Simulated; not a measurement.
The calculation used an electronic-structure code, DFT PBE, scalar-relativistic, plane waves, PAW. Settings: cutoff 420 eV, Γ-centred meshes spaced at most about 0.3 Å⁻¹, and about 0.25 Å⁻¹ or finer for metals (2π included), Gaussian smearing. No spin polarisation.

All energies are static (0 K, no zero-point motion).

Problem. Which of these relaxed structures of GeN is the lowest in energy?
A.

Space group Pnnm (No. 58). a = 5.054 Å, b = 7.795 Å, c = 3.098 Å, α = 90.00°, β = 90.00°, γ = 90.00°
| atom | site | symmetry | x | y | z |
| --- | --- | --- | --- | --- | --- |
| Ge | 4g | ..m | 0.9501 | 0.8430 | 0.0000 |
| N | 4g | ..m | 0.2654 | 0.7139 | 0.0000 |

B.

Space group Cmmm (No. 65). a = 5.136 Å, b = 6.148 Å, c = 3.113 Å, α = 90.00°, β = 90.00°, γ = 90.00°
```csv
atom,site,symmetry,x,y,z
Ge,4f,..2/m,0.2500,0.2500,0.5000
N,4g,2mm,0.6386,0.0000,0.0000
```

C.

Space group P-6m2 (No. 187). a = 3.017 Å, b = 3.017 Å, c = 2.858 Å, α = 90.00°, β = 90.00°, γ = 120.00°
```tsv
atom	site	symmetry	x	y	z
Ge	1a	-6m2	0.0000	0.0000	0.0000
N	1f	-6m2	0.6667	0.3333	0.5000
```

D.

Space group R-3m:H (No. 166). a = 3.093 Å, b = 3.093 Å, c = 21.858 Å, α = 90.00°, β = 90.00°, γ = 120.00°
| atom | site | symmetry | x | y | z |
| --- | --- | --- | --- | --- | --- |
| Ge | 6c | 3m | 0.3333 | 0.6667 | 0.7248 |
| N | 6c | 3m | 0.0000 | 0.0000 | 0.7542 |

E.

Space group P6_3/mmc (No. 194). a = 3.082 Å, b = 3.082 Å, c = 14.758 Å, α = 90.00°, β = 90.00°, γ = 120.00°
| atom | site | symmetry | x | y | z |
| --- | --- | --- | --- | --- | --- |
| Ge | 4f | 3m. | 0.3333 | 0.6667 | 0.3368 |
| N | 4f | 3m. | 0.6667 | 0.3333 | 0.3808 |

Solution. A. The next of these, E, lies 93 meV/atom higher. Forms: A Pnnm; E P6_3/mmc; D R-3m; B Cmmm; C tungsten carbide type, P-6m2. Counting N atoms around Ge (those within 1.25 times the shortest such distance or 1.15 times the sum of covalent radii; the shortest distance is added where it exceeds 1.18 times the sum of covalent radii): A has Ge 3; E has Ge 3; D has Ge 3; B has Ge 4 from 2.3 Å; C has Ge 6. A holds Ge–Ge pairs (shortest 2.50 Å); E holds Ge–Ge pairs (shortest 2.56 Å); D holds Ge–Ge pairs (shortest 2.54 Å); B holds Ge–Ge chains (shortest 2.57 Å) and N–N pairs (shortest 1.42 Å) (bonds between like non-metal atoms; other contacts aren't counted). All come from invented guesses. Even the lowest of the cells shown lies +0.08 eV/atom against the elements.

The k mesh leaves some 4 meV/atom of noise in the energy of each metallic cell. Weakly bound directions are ill-defined at this level, which has no dispersion term (P6_3/mmc, R-3m), and this can change margins and order among such cells. In P-6m2 an odd number of electrons in the primitive cell allows no gap without spin; a larger cell or a magnetic state could open one. Cells relaxed within their symmetry can be saddle points. Some candidate types were left out of the draw beforehand, so a known form may be missing.
